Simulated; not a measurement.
input.yaml

```yaml
crystal:
  lattice:
    - [-2.0014499361, 2.0014499361, 2.0014499361]
    - [2.0014499361, -2.0014499361, 2.0014499361]
    - [2.0014499361, 2.0014499361, -2.0014499361]
  atoms:
    - { symbol: La, position: [0.0, 0.0, 0.0] }
hamiltonian:
  xc: pbesol
  pseudopotentials:
    kind: paw
    paw:
      La: "pseudopotentials/La.paw"
basis:
  ecutwfc: 420
  fft_grid_basis: typed
kpoints:
  mp_grid: { grid: [12, 12, 12], shift: [0, 0, 0] }
magnetization:
  spin_polarized: false
scf:
  occupations: { method: fermi_dirac, width: 0.1 }
  lower_state_search: "off"
output:
  stress: true
```

Terminal output

```
Warning: the record states the generating functional pbe (its physics header spells it `PBE`), which answers neither for hamiltonian.xc's functional nor for the pbesol family's — results may be inconsistent (PPs are generated against a specific XC)
Engine: dft, aarch64-unknown-linux-gnu
Pseudopotentials: kind: paw
Pseudopotential: La, paw, valence charge 11, recommended cutoff 420 eV (normal) 
Functional definition: PBEsol
  exchange = pbesol_x
  correlation = pbesol_c
Crystal: 1 atoms, lattice volume = 32.070 Å³
Basis set: ecut = 420 eV, 627 PW (Γ)
Bands: 10, of which v1, the nominal top of the filled ones, is band 6 counted from 1 (5 counted from 0)
Symmetry: 48 space group operations
Space group: Im-3m (ITA 229), of the structure as read, at distance tolerance 3.2e-5 Å
k-points: 72 of 1728
Non-local potential: La, projectors of the file, l = 0: 3, l = 1: 2, l = 2: 2, l = 3: 3
PAW form: soft (Blöchl's): semilocal exchange-correlation on the pseudo side does not see the compensation charge
PAW frozen core: La, regenerated for the run's functional, and the local potential with it (the file was generated under x = pbe(κ = 0.804, μ = 0.2195149727645171), c = pbe(β = 0.06672455060314922))
PAW one-centre angular grid: La, 590 points (default); XC on 64 Gauss nodes
Initial density: superposition of atomic densities (neutral atoms: chi_scale 0, normalization atom), corrected by the library's trained network
Initial wavefunctions: pseudopotential atomic-orbital guess
Functional: x = pbesol(κ = 0.804, μ = 0.12345679012345678), c = pbesol(β = 0.046)
SCF iter   1: F=—  HF=-6161.157229 eV  |F-HF|=—  |Δ(HF+E_count)|=         —  Δρ=2.48e-3  dr2=1.46e-3  ethr=1.77e-3  ⟨swp⟩=4.0  Hψ=3434  notcnv=0
SCF iter   2: F=—  HF=-6161.157021 eV  |F-HF|=—  |Δ(HF+E_count)|=   2.07e-4  Δρ=1.34e-3  dr2=3.47e-4  ethr=1.33e-5  ⟨swp⟩=2.3  Hψ=1798  notcnv=0
SCF iter   3: F=—  HF=-6161.157068 eV  |F-HF|=—  |Δ(HF+E_count)|=   4.63e-5  Δρ=2.28e-4  dr2=7.16e-6  ethr=3.16e-6  ⟨swp⟩=2.8  Hψ=1191  notcnv=0
SCF iter   4: F=—  HF=-6161.157073 eV  |F-HF|=—  |Δ(HF+E_count)|=   5.69e-6  Δρ=2.44e-5  dr2=9.00e-8  ethr=6.51e-8  ⟨swp⟩=2.5  Hψ=1018  notcnv=0
iter 5 did not close the SCF: its close was put off for the readings that it lacked (scf_convergence_deferred on its scf_iter line)
SCF iter   5: F=-6161.157073 eV  HF=-6161.157073 eV  |F-HF|=6.03e-9  |Δ(HF+E_count)|=   5.31e-9  Δρ=6.84e-6  dr2=4.43e-9  ethr=8.18e-10  ⟨swp⟩=2.1  Hψ=1161  notcnv=0
SCF iter   6: F=-6161.157073 eV  HF=-6161.157073 eV  |F-HF|=4.18e-11  |Δ(HF+E_count)|=   6.31e-9  Δρ=8.02e-7  dr2=1.25e-10  ethr=4.03e-11  ⟨swp⟩=1.9  Hψ=2227  notcnv=0
SCF 1 converged in 6 iterations: F = -6161.157073 eV  dr2 = 1.25e-10
SCF converged after 6 iterations
Free energy (F): -6161.157073 eV
Harris-Foulkes:  -6161.157073 eV  (|F-HF|=4.18e-11)
Internal energy: -6161.074517 eV  (E = F + TS)
E sigma→0 (E₀):  -6161.115795 eV
Entropy (-TS):   -0.082556 eV (-82.556 meV/atom)
Fermi energy:    12.837158 eV
--- Per-component energies (eV) ---
  E_band       = -22.923246
  E_kinetic    = 195.961779
  E_local      = -285.313974  (includes V_loc(G=0)·N_el)
  E_nonlocal   = 96.267917
  E_hartree    = 91.537203
  E_xc         = -139.502108
  E_vxc        = -148.809346  (∫ρ·V_xc dr)
  E_paw        = -5328.163510  (= ΣΔE_a)
  E_vpaw       = -64.104100  (= ΣTr[D̂ρ^β])
  E_aug_tail   = -0.000000  (compensation charges beyond the density's cutoff)
  E_ewald      = -792.031334
  E_core_change = 0.169509  (= ΣΔE_core)
  E_smearing   = -0.082556  (= −TS)
  E_closure    = -0.000000  (closes the sum)
  Σ components = -6161.157073   (vs F -6161.157073, Δ=0.00e0)
--- Stress (GPa, compression-positive) ---
        2.677101       0.000000       0.000000
        0.000000       2.677101      -0.000000
       -0.000000      -0.000000       2.677101
  P = ⅓ Tr σ = 2.6771 GPa (26.771 kbar)
```

Run time: the PBEsol equation of state behind this needed 0.91 s of wall time on 2 threads of Arm Neoverse V1. The host was shared with other jobs. The program was a development build.
